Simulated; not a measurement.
# Equation of state of gallium, beta-Ga

Computed with DFT, LDA (PW92), plane waves (420 eV) with PAW, scalar-relativistic. The PAW files were generated under PBE, with cores re-solved for the functional.

The cell is scaled uniformly from the relaxed one, with fractional coordinates and shape fixed. Energies are extrapolated to zero smearing, pressures are those at the given smearing. Because the bonds are stretched with the cell, B₀ of this curve lies above the true bulk modulus of such a structure. Magnetic state: spin not included.

| V (Å³/atom) | E − E₀ (meV/atom) | P (GPa) |
| --- | --- | --- |
| 15.255 | 66.7 | 11.83 |
| 15.948 | 26.9 | 6.89 |
| 16.641 | 6.1 | 3.03 |
| 17.335 | 0.0 | 0.01 |
| 18.028 | 5.5 | -2.33 |
| 18.722 | 19.8 | -4.15 |
| 19.415 | 41.2 | -5.58 |

Problem. Fit a third-order Birch-Murnaghan equation.

Solution. V₀ = 17.32 Å³/atom, B₀ = 66 GPa, B₀′ = 5.2.

Timing: 7 timed runs behind this (inputs of 2 atoms) took 5.2 to 8.6 s of wall time each (median 6 s), on 2 threads (processor not recorded). The program was a development build.
